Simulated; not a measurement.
**ThCr2Si2-type ThRh2Ge2**

The computed numbers are results of PBE, scalar-relativistic (no spin polarisation) in a plane-wave PAW code at 420 eV, Γ-centred 10×10×10 mesh, 0.05 eV Gaussian smearing. The datasets are the program's generated set soft_2.

```yaml
crystal:
  lattice:
    - [-2.09627, 2.09627, 5.22903]
    - [2.09627, -2.09627, 5.22903]
    - [2.09627, 2.09627, -5.22903]
  atoms:
    - { symbol: Th, position: [0.00000, 0.00000, 0.00000] }
    - { symbol: Rh, position: [0.75000, 0.25000, 0.50000] }
    - { symbol: Rh, position: [0.25000, 0.75000, 0.50000] }
    - { symbol: Ge, position: [0.37839, 0.37839, 0.00000] }
    - { symbol: Ge, position: [0.62161, 0.62161, 0.00000] }
```

The start was a prototype's sites filled with these elements; the Crystallography Open Database holds the compound in this structure.

The cell has space group I4/mmm (read at 0.01 Å). In it the stress is 0.01, 0.01, -0.02, 0.00, 0.00, 0.00 GPa and the largest force component 0.000 eV/Å. Each change below starts from this cell, without further relaxation. Stress is in GPa, positive in compression, in the order xx, yy, zz, yz, xz, xy; energies are counted from the cell above and are free energies with the smearing's entropy, which match forces and stress in a metal.

One atom was moved along a Cartesian axis, and these forces appeared. Which atom, and about how far?
```
atom  Fx (eV/Å)      Fy      Fz
 Th1      0.000   0.127   0.006
 Rh2      0.000   0.306  -0.027
 Rh3      0.000   0.007   0.003
 Ge4      0.000  -0.457   0.019
 Ge5      0.000   0.016  -0.001
```

Atom 4 (Ge) is moved by 0.05 Å along y; the energy changes by 11.4 meV per cell.

What happens when atom 4 (Ge) is moved by 0.05 Å along x?

The energy changes by 11.4 meV per cell, and the force on it along the shift is -0.457 eV/Å (−F/u = 9.13 eV/Å²). Stress: 0.11, 0.03, 0.06, 0.00, -0.50, 0.00.
| atom | Fx (eV/Å) | Fy | Fz |
| --- | --- | --- | --- |
| Th1 | 0.127 | 0.000 | 0.006 |
| Rh2 | 0.007 | 0.000 | 0.003 |
| Rh3 | 0.306 | 0.000 | -0.027 |
| Ge4 | -0.457 | 0.000 | 0.019 |
| Ge5 | 0.016 | 0.000 | -0.001 |
In a harmonic crystal the energy would rise by −½F·u = ½ × 9.13 × 0.05² eV = 11.4 meV, which matches.

What stress follows from an engineering strain of -1 % in xy, atoms carried along?

0.03, 0.03, -0.02, 0.00, 0.00, 0.93 GPa; the energy changes by 2.7 meV per cell.
The change of the stress over the strain gives a clamped-atom stiffness of about 93 GPa for this component.
In a harmonic crystal the energy would rise by V(½Cε² − σ₀ε), with σ₀ the stress of the unstrained cell, = 2.7 meV, which matches.

What stress follows from an engineering strain of 2 % in xx, atoms carried along?

-4.58, -1.90, -2.24, 0.00, 0.00, 0.00 GPa; the energy changes by 26.9 meV per cell.
```
atom  Fx (eV/Å)     Fy      Fz
 Th1      0.000  0.000   0.000
 Rh2      0.000  0.000  -0.085
 Rh3      0.000  0.000   0.085
 Ge4      0.000  0.000  -0.139
 Ge5      0.000  0.000   0.139
```
The change of the stress over the strain gives a clamped-atom stiffness of about 229 GPa for this component, a secant value that lies under the elastic constant in tension and over it in compression, by several per cent for each per cent of strain.
In a harmonic crystal the energy would rise by V(½Cε² − σ₀ε), with σ₀ the stress of the unstrained cell, = 26.2 meV, which matches.

All atoms and the cell are disturbed at random:
```xyz
5
Lattice="-2.0925 2.1335 5.2345 2.1469 -2.1214 5.2514 2.0923 2.1212 -5.2296" Properties=species:S:1:pos:R:3 pbc="T T T"
Th   -0.1402    0.0332    0.0805
Rh    0.0069    2.1406    2.5838
Rh    2.3387    0.1343    2.5212
Ge   -0.1201   -0.0584    4.0673
Ge    0.1157   -0.1045    6.4894
```
Give the energy change, the stress and the forces.

878.9 meV per cell; stress -0.61, 1.34, 1.24, -3.06, 1.96, -0.39 GPa.
| atom | Fx (eV/Å) | Fy | Fz |
| --- | --- | --- | --- |
| Th1 | 0.853 | -0.696 | -0.575 |
| Rh2 | 1.167 | 0.290 | 0.430 |
| Rh3 | -1.942 | -2.481 | 0.871 |
| Ge4 | 1.103 | 0.450 | -1.035 |
| Ge5 | -1.181 | 2.437 | 0.309 |

All atoms and the cell are disturbed at random:
```
CELL_PARAMETERS angstrom
-2.12487 2.07736 5.25935
2.11484 -2.12828 5.27575
2.11659 2.12000 -5.27977
ATOMIC_POSITIONS crystal
Th 0.98899 0.97820 0.94785
Rh 0.73113 0.27804 0.53970
Rh 0.27252 0.76517 0.51469
Ge 0.36866 0.34153 0.96535
Ge 0.63870 0.63706 0.03241
```
Give the energy change, the stress and the forces.

521.1 meV per cell; stress 4.74, -0.60, 0.03, 0.22, -0.24, 0.64 GPa.
| atom | Fx (eV/Å) | Fy | Fz |
| --- | --- | --- | --- |
| Th1 | 0.694 | 0.664 | -0.700 |
| Rh2 | -1.827 | 0.118 | 1.048 |
| Rh3 | -0.956 | -0.095 | -0.887 |
| Ge4 | 1.702 | -0.091 | 0.804 |
| Ge5 | 0.386 | -0.596 | -0.265 |

Scalar-relativistic only: spin–orbit splittings of the heavy atoms' levels are missing.

Timing: 7 timed runs behind this (PBE single point; inputs of 5 atoms) took 11 to 58 s of wall time each (median 47 s), on 4 threads of Arm Neoverse V1. Launch command: `dft run input.yaml --threads 4 --pin off --max-ram 8192MiB --backend cpu --events-out ev --progress --plain --runs-dir out`. The hosts were shared, and the program was a development build.
